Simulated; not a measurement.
Below is a relaxed structure of Cu3Sn2. The cell was found from a structure generator's guess, not taken from experiment.

The calculation used DFT PBE, scalar-relativistic, plane waves, PAW. Cutoff 420 eV, Γ-centred mesh, Gaussian smearing, no spin polarisation.

```xyz
10
Lattice="3.7084 0.0000 0.0000 -1.8542 3.2115 0.0000 0.0000 0.0000 16.4827" Properties=species:S:1:pos:R:3 pbc="T T T"
Cu    0.0000    2.1410   11.0585
Cu    0.0000    2.1410    5.4242
Cu    1.8542    1.0705   12.3232
Cu    1.8542    1.0705    4.1595
Cu    1.8542    1.0705    6.6844
Cu    1.8542    1.0705    9.7983
Sn    0.0000    2.1410   13.9465
Sn    0.0000    2.1410    2.5362
Sn    0.0000    2.1410    8.2413
Sn    1.8542    1.0705    0.0000
```

The zero of energy is the elements' standard structures at the same level; no fitted shifts are applied. The references include grey tin.

**Question.** What space group does it have?

**Answer.** P-6m2 (No. 187). Conventional cell: a = 3.708 Å, c = 16.483 Å. Cu on its first site has 6 Cu at 2.48–2.49 Å and 2 Sn at 2.82–2.89 Å; Cu on its second site has 4 Cu at 2.49–2.52 Å, 3 Sn at 2.69 Å, 6 Cu at 3.71 Å and 1 Sn at 4.16 Å; Cu on its third site has 4 Cu at 2.48–2.52 Å, 3 Sn at 2.65 Å and 1 Cu at 3.11 Å; Sn on a site of symmetry 3m has 3 Cu at 2.69 Å, 1 Cu at 2.89 Å and 3 Sn at 3.32 Å; 2 more sites not described.

**Question.** What is its formation energy per atom?

**Answer.** +0.23 eV/atom. A positive value: parting into the elements would lower its energy.

**Question.** Is it a metal?

**Answer.** Yes, bands cross the Fermi level on the 12×12×4 mesh.

The last run used a 12×12×4 mesh (in the run's order of axes) for its 10-atom cell and Gaussian smearing of 0.10 eV. Symmetry constrained the relaxation, so the result can be a saddle point. Another cell of Cu3Sn2 relaxed alike, in I4/mmm, lies 141 meV/atom lower, so this cell isn't the stable form at this level.

Wall times, where recorded: PBE single point (10 atoms), 20 s; PBE cell relaxation (4 runs, 5 to 10 atoms), 3.9 to 50 min each. They ran on one thread of Intel Xeon at 2.5 GHz (Skylake/Cascade Lake). Launch command: `dft run input.yaml --threads 1 --pin off --max-ram 2560MiB --backend cpu --events-out ev --progress --plain --runs-dir out`. This isn't a like-for-like benchmark. The hosts were shared with other jobs. The program was a development build.
